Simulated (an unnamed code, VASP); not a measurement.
# Two plane-wave programs on CF

Contents of INCAR:

```
ALGO = Normal
DIPOL = 0.5 0.5 0.500
EDIFF = 1E-7
EDIFFG = -0.01
ENCUT = 520
GGA = PE
IBRION = 2
IDIPOL = 3
ISIF = 2
ISMEAR = 0
IVDW = 12
LASPH = T
LCHARG = F
LDIPOL = T
LREAL = F
LWAVE = F
NELM = 100
NSW = 60
PREC = Accurate
SIGMA = 0.02
```

Contents of KPOINTS:

```
k-points
0
Gamma
  12 12 1
```

The input POSCAR:

```
CF
1.0
    2.7022291782      0.0000000000      0.0000000000
   -1.3511145891      2.3401991152      0.0000000000
    0.0000000000      0.0000000000     32.0000000000
C F
2 2
Direct
    0.3333333333      0.6666666667      0.5076911333
    0.6666666667      0.3333333333      0.4923088667
    0.3333333333      0.6666666667      0.5505494306
    0.6666666667      0.3333333333      0.4494505694
```

Input for the unnamed code:

```yaml
crystal:
  lattice:
    - [2.7022291782, 0.0, 0.0]
    - [-1.3511145891, 2.3401991152, 0.0]
    - [0.0, 0.0, 32.0]
  atoms:
    - { symbol: C, position: [0.3333333333, 0.6666666667, 0.5076911333] }
    - { symbol: C, position: [0.6666666667, 0.3333333333, 0.4923088667] }
    - { symbol: F, position: [0.3333333333, 0.6666666667, 0.5505494306] }
    - { symbol: F, position: [0.6666666667, 0.3333333333, 0.4494505694] }
  periodic: [true, true, false]
basis:
  ecutwfc: 420
kpoints:
  mp_grid: { grid: [12, 12, 1] }
  band_path:
    path:
      - [0, 0, 0]
      - [0.5, 0, 0]
      - [0.3333333333333, 0.3333333333333, 0]
      - [0, 0, 0]
    npoints: 8
hamiltonian:
  xc: pbe
  dispersion: d3bj
scf:
  occupations: { method: gaussian, width: 0.02 }
output:
  forces: true
  stress: true
  eigenvalues: true
relax:
  adjacent_minimum: "off"
  f_tol: 0.01
  max_steps: 40
```

Change from the starting cell: biaxial strain +0.040, atoms relaxed.

Alike in both runs: task relaxation of the atoms; functional PBE; dispersion D3(BJ); k mesh 12 × 12 × 1; occupations gaussian, width 0.02 eV; no spin polarisation.

|  | VASP | unnamed code |
| --- | --- | --- |
| version | VASP 6.6.1 | unnamed code |
| potentials or method | VASP PAW PBE potentials, release 64 (C, F) | scalar-relativistic, plane waves, PAW |
| plane-wave cutoff (eV) | 520 | 420 |
| valence electrons in the cell | 22 | 22 |

```csv
,VASP,unnamed code,unnamed code less VASP
"gap on the k mesh at the Fermi level, each at its own relaxed structure (eV)",3.15,3.22,+0.070
```

The unnamed code warned: «stress_scf_threshold_loose».

How long it took:

|  | unnamed code | VASP |
| --- | --- | --- |
| wall time | 17 s | not given |
| run on | 1 thread | 1 core |
| processor | not recorded | Intel Xeon Platinum 8488C (Sapphire Rapids) |
| launch command | `dft run input.yaml --threads 1 --pin off --max-ram 3072MiB --backend cpu --events-out ev --progress --plain --runs-dir out` | `mpirun -np 1 vasp_std > vasp.out` |

Each run was timed once on a shared host, so it is rough. The unnamed code's time covers its whole relaxation, of 5 steps. The unnamed code was a development build. These times show the scale of the cost.
